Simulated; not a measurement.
The elements of this relaxed trial crystal are hidden behind letters.

```
lattice vectors (Å)
  -2.1507    2.1507    4.2165
   2.1507   -2.1507    4.2165
   2.1507    2.1507   -4.2165
fractional positions
X 0.0000 0.0000 0.0000
X 0.7500 0.2500 0.5000
X 0.2500 0.7500 0.5000
Z 0.5000 0.5000 0.0000
Q 0.7679 0.7679 0.0000
Q 0.2321 0.2321 0.0000
Q 0.5000 0.0000 0.5000
Q 0.0000 0.5000 0.5000
```

All numbers below come from an electronic-structure code, DFT PBE, scalar-relativistic, plane waves, PAW. The final run on the 8-atom cell used 420 eV, a Γ-centred 10×10×10 mesh, 0.02 eV smearing and no spin polarisation.

* Space group: I4/mmm (No. 139)
* Conventional cell: a = 4.301 Å, c = 8.433 Å
* Volume per atom: 9.75 Å³
* Density: 5.36 g/cm³
* Energy over the elements: −0.611 eV/atom
* Gap on the 10×10×10 mesh of the 8-atom cell: 2.20 eV

Energies are uncorrected and count from the elements' standard states at the same level.

Task: X is a p-block element of period 3, Z is a p-block element of period 5 and Q is a p-block element of period 2. Which elements are they?

Result: X = Al, Z = In, Q = N, so the formula is Al3InN4. Density times volume gives a mean mass of 5.36 × 9.75/1.6605 = 31.5 u per atom, and this set has 31.5 u. Around Al on a site of symmetry 4/mmm lie 2 N at 1.96 Å and 4 N at 2.15 Å; In is surrounded by 6 N at 2.15–2.26 Å; N on a site of symmetry 4mm has 1 Al at 1.96 Å, 4 Al at 2.16 Å and 1 In at 2.26 Å; 2 more sites not described. Other sets within the hints have nearly the same mass, so mass alone doesn't settle it; this one was computed.

Kohn–Sham gaps at this level usually fall short of measured ones. A later test with randomly moved atoms came back to the same energy, though modes that don't fit the test's cell weren't probed. Another cell of Al3InN4 relaxed alike, in P-4m2, lies 0.32 eV/atom lower, so this cell isn't the stable form at this level.

Wall time of the runs with 8 atoms in the input, where recorded: PBE single point (2 runs), 11 to 46 s each; PBE cell relaxation (3 runs), 91 s to 1.7 min each. They ran on one thread of Arm Neoverse N1. Launch command: `dft run input.yaml --threads 1 --pin off --max-ram 2560MiB --backend cpu --events-out ev --progress --plain --runs-dir out`. This isn't a like-for-like benchmark. The hosts were shared, and the program was a development build.
